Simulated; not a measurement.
A relaxed cell of BiH is given with its symmetry left out. The cell was found from a structure generator's guess, not taken from experiment.

These are results of DFT PBE, scalar-relativistic, plane waves, PAW, not measurements. Cutoff 420 eV, Γ-centred mesh, Gaussian smearing, no spin polarisation.

```
Bi H
1.0
     4.71177    0.00000    0.00000
    -0.20081    4.71739    0.00000
    -0.07021   -0.02249    4.87857
Bi H
2 2
Direct
  0.27563 0.72354 0.99299
  0.72437 0.27646 0.00701
  0.27859 0.72800 0.36767
  0.72141 0.27200 0.63233
```

The zero of energy is the elements' standard structures at the same level (H₂ as a molecule); no fitted shifts are applied.

(1) What space group does it have?

(2) How far does it lie from the elements in energy?

(3) Is it a metal?

Answers

(1) P-1 (No. 2). Conventional cell: a = 4.712 Å, b = 4.722 Å, c = 4.879 Å, α = 90.2°, β = 90.8°, γ = 92.4°. Bi is surrounded by 1 H at 1.83 Å; H has 1 Bi at 1.83 Å.

(2) +0.249 eV/atom. It can't be a ground state, since the elements alone are lower.

(3) No, the gap on the 6×6×6 mesh is 0.70 eV.

The last run used a 6×6×6 mesh for its 4-atom cell and Gaussian smearing of 0.02 eV. No dispersion correction is applied, so the spacing and binding between layers, chains or molecules are poorly described. Spin–orbit coupling, which can matter for Bi, is left out. Kohn–Sham gaps at this level usually fall short of measured ones. The missing spin–orbit coupling can work the other way here. With hydrogen, zero-point motion can shift formation energies by some tens of meV/atom. This cell was reached by moving the atoms of another relaxed cell at random and relaxing again, last within the group found; it had no such test of its own.

Wall times with 4 atoms in the input, where recorded: PBE single point, 2.3 s; PBE cell relaxation (2 runs), 47 s to 2.8 min each. They ran on one thread of Intel Xeon Platinum 8581C (Emerald Rapids). Launch command: `dft run input.yaml --threads 1 --pin off --max-ram 2560MiB --backend cpu --events-out ev --progress --plain --runs-dir out`. The times give a sense of scale, and aren't a controlled comparison. The hosts were shared with other jobs. The program was a development build.
